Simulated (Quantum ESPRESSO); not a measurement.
# ZrAs (P6mm) in Quantum ESPRESSO: phonons with PBEsol+D3(BJ)

Aim: the phonons of ZrAs with PBEsol+D3(BJ).

Program: Quantum ESPRESSO 7.5. These are calculated values, not measurements. Logs are shortened: lines on timing, memory, paths and dates and some standing lists are left out, and cuts for length are marked.

## 1. Starting point

It takes space group P6mm (No. 183, hexagonal). The conventional cell has a = 2.949 Å, b = 2.949 Å, c = 5.810 Å, α = 90.00°, β = 90.00°, γ = 120.00°. Around Zr (site symmetry 6mm) lie 1 As at 2.34 Å. As (site symmetry 6mm) is surrounded by 1 Zr at 2.34 Å.

The cell was built by a generator and needn't be a form met in nature.

## 2. Phonons, PBEsol+D3(BJ)

The input, pw.in:

```
&CONTROL
  calculation = 'scf'
  prefix = 'pwscf'
  outdir = './tmp'
  pseudo_dir = './pseudo'
  tprnfor = .true.
  tstress = .true.
  disk_io = 'low'
/
&SYSTEM
  ibrav = 0
  celldm(1) = 8
  nat = 2
  ntyp = 2
  ecutwfc = 45
  ecutrho = 360
  nbnd = 15
  occupations = 'smearing'
  smearing = 'mv'
  degauss = 0.00999582
  vdw_corr = 'grimme-d3'
  dftd3_version = 4
  dftd3_threebody = .false.
/
&ELECTRONS
  conv_thr = 4d-10
  electron_maxstep = 120
  mixing_beta = 0.5
/
ATOMIC_SPECIES
Zr    91.2240 zr_pbesol_v1.uspp.F.UPF
As    74.9216 as_pbesol_v1.uspp.F.UPF
CELL_PARAMETERS alat
  0.6964941845683   0.0000000000000   0.0000000000000
 -0.3482470922841   0.6031816580977   0.0000000000000
  0.0000000000000   0.0000000000000   1.3724330314805
ATOMIC_POSITIONS crystal
Zr     0.0000000000    0.0000000000    0.3886288900
As     0.0000000000    0.0000000000    0.9860846100
K_POINTS automatic
10 10 5 0 0 0
```

The input, relax.in:

```
&CONTROL
  calculation = 'vc-relax'
  prefix = 'pwscf'
  outdir = './tmp'
  pseudo_dir = './pseudo'
  tprnfor = .true.
  tstress = .true.
  disk_io = 'low'
  nstep = 40
  forc_conv_thr = 0.0001
  etot_conv_thr = 1d-06
/
&SYSTEM
  ibrav = 0
  celldm(1) = 8
  nat = 2
  ntyp = 2
  ecutwfc = 45
  ecutrho = 360
  nbnd = 15
  occupations = 'smearing'
  smearing = 'mv'
  degauss = 0.00999582
  vdw_corr = 'grimme-d3'
  dftd3_version = 4
  dftd3_threebody = .false.
/
&ELECTRONS
  conv_thr = 4d-10
  electron_maxstep = 120
  mixing_beta = 0.5
/
&IONS
  ion_dynamics = 'bfgs'
/
&CELL
  cell_dynamics = 'bfgs'
  press = 0
  press_conv_thr = 0.2
/
ATOMIC_SPECIES
Zr    91.2240 zr_pbesol_v1.uspp.F.UPF
As    74.9216 as_pbesol_v1.uspp.F.UPF
CELL_PARAMETERS alat
  0.6964941849571   0.0000000000000   0.0000000000000
 -0.3482470924786   0.6031816577610   0.0000000000000
  0.0000000000000   0.0000000000000   1.3724330314805
ATOMIC_POSITIONS crystal
Zr     0.0000000000    0.0000000000    0.3886288900
As     0.0000000000    0.0000000000    0.9860846100
K_POINTS automatic
10 10 5 0 0 0
```

The input, scf2.in:

```
&CONTROL
  calculation = 'scf'
  prefix = 'pwscf'
  outdir = './tmp'
  pseudo_dir = './pseudo'
  tprnfor = .true.
  tstress = .true.
  disk_io = 'low'
/
&SYSTEM
  ibrav = 0
  celldm(1) = 8
  nat = 2
  ntyp = 2
  ecutwfc = 45
  ecutrho = 360
  nbnd = 15
  occupations = 'smearing'
  smearing = 'mv'
  degauss = 0.00999582
  vdw_corr = 'grimme-d3'
  dftd3_version = 4
  dftd3_threebody = .false.
/
&ELECTRONS
  conv_thr = 1d-13
  electron_maxstep = 120
  mixing_beta = 0.5
  startingpot = 'file'
  startingwfc = 'file'
/
ATOMIC_SPECIES
Zr    91.2240 zr_pbesol_v1.uspp.F.UPF
As    74.9216 as_pbesol_v1.uspp.F.UPF
CELL_PARAMETERS alat
  0.7083793041847   0.0000000000000   0.0000000000000
 -0.3541896520924   0.6134744729391   0.0000000000000
  0.0000000000000   0.0000000000000   1.2502535694206
ATOMIC_POSITIONS crystal
Zr     0.0000000000    0.0000000000    0.4373615178
As     0.0000000000    0.0000000000    0.9373519822
K_POINTS automatic
10 10 5 0 0 0
```

The input, d3hess.in:

```
&INPUT
  prefix = 'pwscf'
  outdir = './tmp'
  step = 0.001
/
```

The input, ph.in:

```
phonons of ZrAs
&INPUTPH
  prefix = 'pwscf'
  outdir = './tmp'
  tr2_ph = 1d-18
  fildyn = 'dyn'
  niter_ph = 90
  alpha_mix(1) = 0.4
/
0.0000000000 0.0000000000 0.0000000000
```

The input, dynmat.in:

```
&INPUT
  fildyn = 'dyn'
  asr = 'crystal'
  filout = 'dynmat.disp'
  fileig = 'dynmat.eig'
/
```

The input, relax_v0.99.in:

```
&CONTROL
  calculation = 'relax'
  prefix = 'pwscf'
  outdir = './tmp'
  pseudo_dir = './pseudo'
  tprnfor = .true.
  tstress = .true.
  disk_io = 'low'
  nstep = 30
  forc_conv_thr = 0.0001
  etot_conv_thr = 1d-06
/
&SYSTEM
  ibrav = 0
  celldm(1) = 8
  nat = 2
  ntyp = 2
  ecutwfc = 45
  ecutrho = 360
  nbnd = 15
  occupations = 'smearing'
  smearing = 'mv'
  degauss = 0.00999582
  vdw_corr = 'grimme-d3'
  dftd3_version = 4
  dftd3_threebody = .false.
/
&ELECTRONS
  conv_thr = 1d-13
  electron_maxstep = 120
  mixing_beta = 0.5
/
&IONS
  ion_dynamics = 'bfgs'
/
ATOMIC_SPECIES
Zr    91.2240 zr_pbesol_v1.uspp.F.UPF
As    74.9216 as_pbesol_v1.uspp.F.UPF
CELL_PARAMETERS alat
  0.7060101249447   0.0000000000000   0.0000000000000
 -0.3530050624605   0.6114227035314   0.0000000000000
  0.0000000000000   0.0000000000000   1.2460720881192
ATOMIC_POSITIONS crystal
Zr     0.0000000000    0.0000000000    0.4373615178
As     0.0000000000    0.0000000000    0.9373519822
K_POINTS automatic
10 10 5 0 0 0
```

The input, ph_v0.99.in:

```
phonons at 0.99 of the volume
&INPUTPH
  prefix = 'pwscf'
  outdir = './tmp'
  tr2_ph = 1d-18
  fildyn = 'dyn_v0.99'
  niter_ph = 90
  alpha_mix(1) = 0.4
/
0.0000000000 0.0000000000 0.0000000000
```

The input, relax_v1.01.in:

```
&CONTROL
  calculation = 'relax'
  prefix = 'pwscf'
  outdir = './tmp'
  pseudo_dir = './pseudo'
  tprnfor = .true.
  tstress = .true.
  disk_io = 'low'
  nstep = 30
  forc_conv_thr = 0.0001
  etot_conv_thr = 1d-06
/
&SYSTEM
  ibrav = 0
  celldm(1) = 8
  nat = 2
  ntyp = 2
  ecutwfc = 45
  ecutrho = 360
  nbnd = 15
  occupations = 'smearing'
  smearing = 'mv'
  degauss = 0.00999582
  vdw_corr = 'grimme-d3'
  dftd3_version = 4
  dftd3_threebody = .false.
/
&ELECTRONS
  conv_thr = 1d-13
  electron_maxstep = 120
  mixing_beta = 0.5
/
&IONS
  ion_dynamics = 'bfgs'
/
ATOMIC_SPECIES
Zr    91.2240 zr_pbesol_v1.uspp.F.UPF
As    74.9216 as_pbesol_v1.uspp.F.UPF
CELL_PARAMETERS alat
  0.7107327410854   0.0000000000000   0.0000000000000
 -0.3553663705427   0.6155126090827   0.0000000000000
  0.0000000000000   0.0000000000000   1.2544072662677
ATOMIC_POSITIONS crystal
Zr     0.0000000000    0.0000000000    0.4373615178
As     0.0000000000    0.0000000000    0.9373519822
K_POINTS automatic
10 10 5 0 0 0
```

The input, ph_v1.01.in:

```
phonons at 1.01 of the volume
&INPUTPH
  prefix = 'pwscf'
  outdir = './tmp'
  tr2_ph = 1d-18
  fildyn = 'dyn_v1.01'
  niter_ph = 90
  alpha_mix(1) = 0.4
/
0.0000000000 0.0000000000 0.0000000000
```

Potentials or basis: GBRV 1.5 PBEsol.

Command:

```sh
> OMP_NUM_THREADS=1 pw.x -in pw.in > pw.out
> OMP_NUM_THREADS=1 pw.x -in relax.in > relax.out
> OMP_NUM_THREADS=1 pw.x -in scf2.in > scf2.out
> OMP_NUM_THREADS=1 d3hess.x -in d3hess.in > d3hess.out
> OMP_NUM_THREADS=1 ph.x -in ph.in > ph.out
> OMP_NUM_THREADS=1 dynmat.x -in dynmat.in > dynmat.out
> OMP_NUM_THREADS=1 pw.x -in relax_v0.99.in > relax_v0.99.out
> OMP_NUM_THREADS=1 ph.x -in ph_v0.99.in > ph_v0.99.out
> OMP_NUM_THREADS=1 pw.x -in relax_v1.01.in > relax_v1.01.out
> OMP_NUM_THREADS=1 ph.x -in ph_v1.01.in > ph_v1.01.out
```

pw.out:

```text
This program is part of the open-source Quantum ESPRESSO suite
     for quantum simulation of materials; please cite
         "P. Giannozzi et al., J. Phys.:Condens. Matter 21 395502 (2009);
         "P. Giannozzi et al., J. Phys.:Condens. Matter 29 465901 (2017);
         "P. Giannozzi et al., J. Chem. Phys. 152 154105 (2020);
     in publications or presentations arising from this work. More details at

     Message from routine setup:
     using ibrav=0 with symmetry is DISCOURAGED, use correct ibrav instead

     G-vector sticks info
     --------------------
     sticks:   dense  smooth     PW     G-vecs:    dense   smooth      PW
     Sum         769     379    121                34015    11993    2077

     Using Slab Decomposition

     bravais-lattice index     =            0
     lattice parameter (alat)  =       8.0000  a.u.
     unit-cell volume          =     295.2071 (a.u.)^3
     number of atoms/cell      =            2
     number of atomic types    =            2
     number of electrons       =        17.00
     number of Kohn-Sham states=           15
     kinetic-energy cutoff     =      45.0000  Ry
     charge density cutoff     =     360.0000  Ry
     scf convergence threshold =      4.0E-10
     mixing beta               =       0.5000
     number of iterations used =            8  plain     mixing
     Exchange-correlation= SLA  PW   PSX  PSC
                           (   1   4  10   8   0   0   0)

     celldm(1)=   8.000000  celldm(2)=   0.000000  celldm(3)=   0.000000
     celldm(4)=   0.000000  celldm(5)=   0.000000  celldm(6)=   0.000000

     crystal axes: (cart. coord. in units of alat)
               a(1) = (   0.696494   0.000000   0.000000 )
               a(2) = (  -0.348247   0.603182   0.000000 )
               a(3) = (   0.000000   0.000000   1.372433 )

     reciprocal axes: (cart. coord. in units 2 pi/alat)
               b(1) = (  1.435762  0.828938 -0.000000 )
               b(2) = (  0.000000  1.657875  0.000000 )
               b(3) = (  0.000000 -0.000000  0.728633 )

     PseudoPot. # 1 for Zr read from file:
     zr_pbesol_v1.uspp.F.UPF
     Pseudo is Ultrasoft + core correction, Zval = 12.0
     Generated by new atomic code, or converted to UPF format
     Using radial grid of  887 points,  6 beta functions with:
                l(1) =   0
                l(2) =   0
                l(3) =   1
                l(4) =   1
                l(5) =   2
                l(6) =   2
     Q(r) pseudized with  6 coefficients,  rinner =    1.200   1.200   1.200
                                                       1.200   1.200

     PseudoPot. # 2 for As read from file:
     as_pbesol_v1.uspp.F.UPF
     Pseudo is Ultrasoft + core correction, Zval =  5.0
     Generated by new atomic code, or converted to UPF format
     Using radial grid of  875 points,  6 beta functions with:
                l(1) =   0
                l(2) =   0
                l(3) =   1
                l(4) =   1
                l(5) =   2
                l(6) =   2
     Q(r) pseudized with  8 coefficients,  rinner =    1.300   1.300   1.300
                                                       1.300   1.300

     atomic species   valence    mass     pseudopotential
     Zr               12.00    91.22400     Zr( 1.00)
     As                5.00    74.92160     As( 1.00)

     12 Sym. Ops. (no inversion) found

   Cartesian axes

     site n.     atom                  positions (alat units)
         1        Zr     tau(   1) = (   0.0000000   0.0000000   0.5333671  )
         2        As     tau(   2) = (   0.0000000   0.0000000   1.3533351  )

     --------------------------------------------
     DFT-D3 Dispersion Correction (no 3-body):
     --------------------------------------------
       Reference C6 values for interpolation:

         atom   Coordination number   C6
         As         0.000           525.90
         As         0.989           508.38
         As         1.979           482.50
         As         2.971           448.57
         Zr         0.000          3645.44
         Zr         1.935          1137.36
         Zr         3.911           917.38

       Values used:

         atom   Coordination number  R0_AB[au]  C6      C8
         Zr         8.558            3.836    917.38 152111.45
         As         6.484            3.461    448.57  34550.01

         Molecular C6 ( Ry / a.u.^6 ) =      2645.92

     number of k points=    42  Marzari-Vanderbilt smearing, width (Ry)=  0.0100
                       cart. coord. in units 2pi/alat
        k(    1) = (   0.0000000   0.0000000   0.0000000), wk =   0.0040000
        k(    2) = (   0.0000000   0.0000000   0.1457266), wk =   0.0080000
        k(    3) = (   0.0000000   0.0000000   0.2914532), wk =   0.0080000
        k(    4) = (   0.0000000   0.1657875   0.0000000), wk =   0.0240000
        k(    5) = (   0.0000000   0.1657875   0.1457266), wk =   0.0480000
        k(    6) = (   0.0000000   0.1657875   0.2914532), wk =   0.0480000
[... 34 lines left out ...]
        k(   41) = (   0.4307287   0.7460439   0.1457266), wk =   0.0480000
        k(   42) = (   0.4307287   0.7460439   0.2914532), wk =   0.0480000

     Dense  grid:    34015 G-vectors     FFT dimensions: (  36,  36,  72)

     Smooth grid:    11993 G-vectors     FFT dimensions: (  24,  24,  48)

     Initial potential from superposition of free atoms

     starting charge      16.9978, renormalised to      17.0000

     negative rho (up, down):  5.991E-02 0.000E+00
     Starting wfcs are   17 randomized atomic wfcs

     Self-consistent Calculation

     iteration #  1     ecut=    45.00 Ry     beta= 0.50
     Davidson diagonalization with overlap
     ethr =  1.00E-02,  avg # of iterations =  4.6

     negative rho (up, down):  5.945E-02 0.000E+00
[... 76 lines left out ...]
     iteration # 10     ecut=    45.00 Ry     beta= 0.50
     Davidson diagonalization with overlap
     ethr =  1.18E-11,  avg # of iterations =  3.1

     negative rho (up, down):  5.990E-02 0.000E+00

     End of self-consistent calculation

          k = 0.0000 0.0000 0.0000 (  1505 PWs)   bands (ev):

   -37.5139 -15.8809 -14.7746 -14.7746  -2.4275   7.0241   7.4778  11.3929
    12.3225  12.3225  14.5163  14.5163  17.3538  17.3538  19.8766
[... 68 lines left out ...]
   -37.2884 -16.1779 -15.6331 -15.0952   0.6772   6.1085   8.1885   8.9874
    11.0437  12.3993  13.3050  15.8126  16.9433  16.9776  18.7382

          k = 0.0000-0.8289 0.0000 (  1512 PWs)   bands (ev):

   -37.2638 -16.3142 -15.6046 -15.1279   1.2769   5.1959   8.3884   9.6579
    10.3903  12.4554  14.3949  15.1507  15.1899  18.9280  19.4129

          k = 0.0000-0.8289 0.1457 (  1510 PWs)   bands (ev):

   -37.2639 -16.3141 -15.6051 -15.1279   1.3351   5.1251   8.3529   9.8482
    10.0015  12.3655  14.5961  15.3591  15.3999  17.8166  18.7423

          k = 0.0000-0.8289 0.2915 (  1514 PWs)   bands (ev):

   -37.2639 -16.3140 -15.6059 -15.1279   1.4338   5.0199   8.2447   9.2643
    10.7301  12.2380  13.5390  15.6961  17.0224  17.8168  18.7856

          k = 0.1436 0.2487 0.0000 (  1478 PWs)   bands (ev):
[... 116 lines left out ...]
   -37.2367 -15.9905 -15.7012 -15.5761   1.9981   6.3894   7.5384   9.5342
    10.8851  11.3906  12.0542  12.7785  17.3976  17.6633  18.6700

     the Fermi energy is    11.0051 ev

!    total energy              =    -139.07263520 Ry
     estimated scf accuracy    <          3.7E-10 Ry
     smearing contrib. (-TS)   =      -0.00080306 Ry
     internal energy E=F+TS    =    -139.07183214 Ry

     The total energy is F=E-TS. E is the sum of the following terms:
     one-electron contribution =     -37.71167514 Ry
     hartree contribution      =      25.61861218 Ry
     xc contribution           =     -49.08735863 Ry
     ewald contribution        =     -77.82071909 Ry
     DFT-D3 Dispersion         =      -0.07069145 Ry

     convergence has been achieved in  10 iterations

     negative rho (up, down):  5.990E-02 0.000E+00

     Forces acting on atoms (cartesian axes, Ry/au):

     atom    1 type  1   force =     0.00000000    0.00000000    0.18597641
     atom    2 type  2   force =     0.00000000    0.00000000   -0.18597641

     Total force =     0.263010     Total SCF correction =     0.000062

     Computing stress (Cartesian axis) and pressure

     negative rho (up, down):  5.990E-02 0.000E+00
          total   stress  (Ry/bohr**3)                   (kbar)     P=       87.70
   0.00015080  -0.00000000  -0.00000000           22.18       -0.00       -0.00
  -0.00000000   0.00015080  -0.00000000           -0.00       22.18       -0.00
   0.00000000   0.00000000   0.00148690            0.00        0.00      218.73

=------------------------------------------------------------------------------=
   JOB DONE.
=------------------------------------------------------------------------------=
```

It took 14 min on 1 thread of Intel Xeon Platinum 8375C at 2.90GHz (Ice Lake), shared host; peak memory 0.2 GiB.

Results:

```
Free energy                            : -1893.3779 eV
Relaxed volume                         : 20.61 Å³/atom
Relaxed cell                           : a = 2.999 Å, b = 2.999 Å, c = 5.293 Å, α = 90.00°, β = 90.00°, γ = 120.00°
Space group after relaxing (to 0.05 Å) : P6/mmm (No. 191)
Pressure after relaxing                : 0.0 GPa
Band gap on the k mesh                 : none (metal or under the smearing width)
Highest phonon frequency at Γ          : 283 cm⁻¹
Most unstable mode                     : 98i cm⁻¹
```

The path:
```
step  energy change (eV)  largest force (eV/Å)  pressure (GPa)  volume (Å³)
   1              0.0000                4.7816            8.77        43.75
   2             -0.5605                1.1439           -4.09        45.71
   3             -0.6898                0.9851           -4.69        44.85
   4             -0.8819                0.7637           -4.76        43.51
   5             -1.1173                0.1164           -2.50        41.40
   6             -1.0847                1.5845            5.08        39.46
   7             -1.1556                0.3828           -0.11        40.60
   8             -1.1715                0.4183            0.47        40.56
   9             -1.1908                0.2629            0.59        40.74
  10             -1.1983                0.0396            0.33        41.08
  11             -1.1984                0.0155            0.21        41.12
  12             -1.1985                0.0012            0.03        41.21
  13             -1.1985                0.0006            0.00        41.22
```

Final structure:
```xyz
2
Lattice="2.9989 0.0000 0.0000 -1.4994 2.5971 0.0000 0.0000 0.0000 5.2928" Properties=species:S:1:pos:R:3 pbc="T T T"
Zr    0.0000    0.0000    2.3149
As    0.0000    0.0000    4.9613
```

Phonon frequencies in cm⁻¹ (negative: imaginary):
```
              q point        frequencies
(0.000, 0.000, 0.000)  -98 -98 1 1 2 283
```

Mode Grüneisen parameters of phonons at Γ, in order of frequency: n/a, n/a, n/a, n/a, n/a, 2.03

Frequencies at 99 % and 101 % of the volume (pressures 1.0 and -0.9 GPa), ions relaxed:
```tsv
mode	99 % (cm⁻¹)	101 % (cm⁻¹)	Grüneisen parameter
6	289.2	277.7	2.03
```

Caveat: the mesh is thin for the phonons of a metal; some modes are imaginary; the cell relaxed to another space group than the one typed.
